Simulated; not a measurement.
Level of theory: DFT PBE, scalar-relativistic, plane waves, PAW. All cells share a 420 eV cutoff and Γ-centred k meshes spaced at most about 0.3 Å⁻¹ (about 0.25 or finer for metals, 2π included). No spin polarisation.

Each guess is relaxed in cell and atoms at zero pressure, on a coarse mesh first where it starts far from rest and then on a converged one. The steps can't lower the symmetry of the start, but it can rise. Energies are static (0 K, no zero-point motion).

Two unrelaxed guesses for ZrMo₂C₂:

Guess 1.

```cif
data_structure
_symmetry_space_group_name_H-M 'I4/mmm'
_symmetry_Int_Tables_number 139
_cell_length_a 4.0129
_cell_length_b 4.0129
_cell_length_c 9.6782
_cell_angle_alpha 90.000
_cell_angle_beta 90.000
_cell_angle_gamma 90.000
_cell_volume 155.85
loop_
_atom_site_label
_atom_site_type_symbol
_atom_site_symmetry_multiplicity
_atom_site_Wyckoff_symbol
_atom_site_fract_x
_atom_site_fract_y
_atom_site_fract_z
_atom_site_occupancy
Zr1 Zr 2 a 0.00000 0.00000 0.00000 1
Mo1 Mo 4 d 0.50000 0.00000 0.25000 1
C1 C 4 e 0.50000 0.50000 0.11600 1
```

Guess 2.

```cif
data_structure
_symmetry_space_group_name_H-M 'P4/nmm:1'
_symmetry_Int_Tables_number 129
_cell_length_a 4.0518
_cell_length_b 4.0518
_cell_length_c 9.0774
_cell_angle_alpha 90.000
_cell_angle_beta 90.000
_cell_angle_gamma 90.000
_cell_volume 149.02
loop_
_atom_site_label
_atom_site_type_symbol
_atom_site_symmetry_multiplicity
_atom_site_Wyckoff_symbol
_atom_site_fract_x
_atom_site_fract_y
_atom_site_fract_z
_atom_site_occupancy
Zr1 Zr 2 c 0.00000 0.50000 0.24103 1
Mo1 Mo 2 a 0.00000 0.00000 0.00000 1
Mo2 Mo 2 c 0.00000 0.50000 0.62508 1
C1 C 2 b 0.00000 0.00000 0.50000 1
C2 C 2 c 0.00000 0.50000 0.87139 1
```

Question: Do they relax into the same structure? If not, which is lower?

Answer: No. Guess 2 ends lower, by 215 meV/atom. Guess 1: I4/mmm at 15.6 Å³/atom → I4/mmm at 14.9 Å³/atom; Guess 2: P4/nmm at 14.9 Å³/atom → P4/nmm at 12.6 Å³/atom. Counting C atoms around Mo and Zr (those within 1.25 times the shortest such distance or 1.15 times the sum of covalent radii, 1.27 where that leaves under three; a plus sign parts nearer from farther groups; a slash parts the counts of unlike sites), the end of guess 1 has Zr 2+8, Mo 4 and the end of guess 2 has Zr 5, Mo 4/1+4. End of guess 1. Conventional cell: a = 4.061 Å, c = 9.024 Å. Around Zr lie 2 C at 2.76 Å, 8 Mo at 3.04 Å and 8 C at 3.36 Å; Mo is surrounded by 4 C at 2.09 Å, 4 Mo at 2.87 Å and 4 Zr at 3.04 Å; C is surrounded by 4 Mo at 2.09 Å and 1 Zr at 2.76 Å. End of guess 2. Conventional cell: a = 4.163 Å, c = 7.267 Å. Around Zr lie 5 C at 2.44–2.47 Å, 1 Mo at 2.68 Å, 4 Mo at 2.95 Å and 4 Mo at 3.15 Å; Mo on a site of symmetry -4m2 has 4 C at 2.08 Å, 8 Mo at 2.94–3.04 Å and 4 Zr at 3.15 Å; around C on a site of symmetry -4m2 lie 4 Zr at 2.44 Å, 4 Mo at 2.52 Å and 4 C at 2.94 Å; 2 more sites not described.

Ends held by symmetry can be saddle points. Even the lowest of the cells shown lies +0.09 eV/atom against the elements. Some candidate types were left out of the draw beforehand, so a known form may be missing.
